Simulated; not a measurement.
Write the native input for the program that does the following.

| Property | Result |
| --- | --- |
| Task | single point |
| Functional | r2SCANh |
| Potentials or basis | built-in PAW |
| Cutoff | 500 eV (not typed: the program's choice for these potentials) |
| k mesh | 5 × 5 × 5 |
| Occupations | fermi-dirac, width 0.05 eV |
| Spin | no spin polarisation |

NbW:

```
Nb W
1.0
     0.00000    2.67328    2.67328
     2.67328    0.00000    2.67328
     2.67328    2.67328    0.00000
Nb W
1 1
Cartesian
  0.0000 0.0000 0.0000
  2.6733 2.6733 2.6733
```

The cell was built by a generator and needn't be a form met in nature.

These files were run (other wordings do the same):

input.yaml

```yaml
crystal:
  lattice:
    - [0.0, 2.67328356, 2.67328356]
    - [2.67328356, 0.0, 2.67328356]
    - [2.67328356, 2.67328356, 0.0]
  atoms:
    - { symbol: Nb, position: [0.0, 0.0, 0.0] }
    - { symbol: W, position: [0.5, 0.5, 0.5] }
hamiltonian:
  xc: r2scanh
  pseudopotentials: { kind: paw }
kpoints:
  mp_grid: { grid: [5, 5, 5] }
scf:
  occupations: { method: fermi_dirac, width: 0.05 }
output:
  forces: true
  stress: true
  eigenvalues: true
```

Potentials or basis: built-in PAW.

Command:

```console
$ dft run input.yaml --threads 2 --pin off --max-ram 5632MiB --backend cpu --events-out ev --progress --plain --runs-dir out
```

Results of the run:

```json
{
 "Pressure": "-3.2 GPa",
 "Band gap on the k mesh": "none (metal or under the smearing width)"
}
```

Caveat: the k mesh is coarse (spacing up to 0.41 Å⁻¹), so the values aren't converged, least of all with exact exchange; the PAW data sets come from PBE, with cores solved anew for the run's functional, which leaves a small shift of forces and pressure; the thresholds are loose for stress.

Wall time 24 s on 2 threads of Intel(R) Xeon(R) Platinum 8259CL CPU @ 2.50GHz (Skylake/Cascade Lake), with other jobs on the host, peak memory 1.1 GiB.
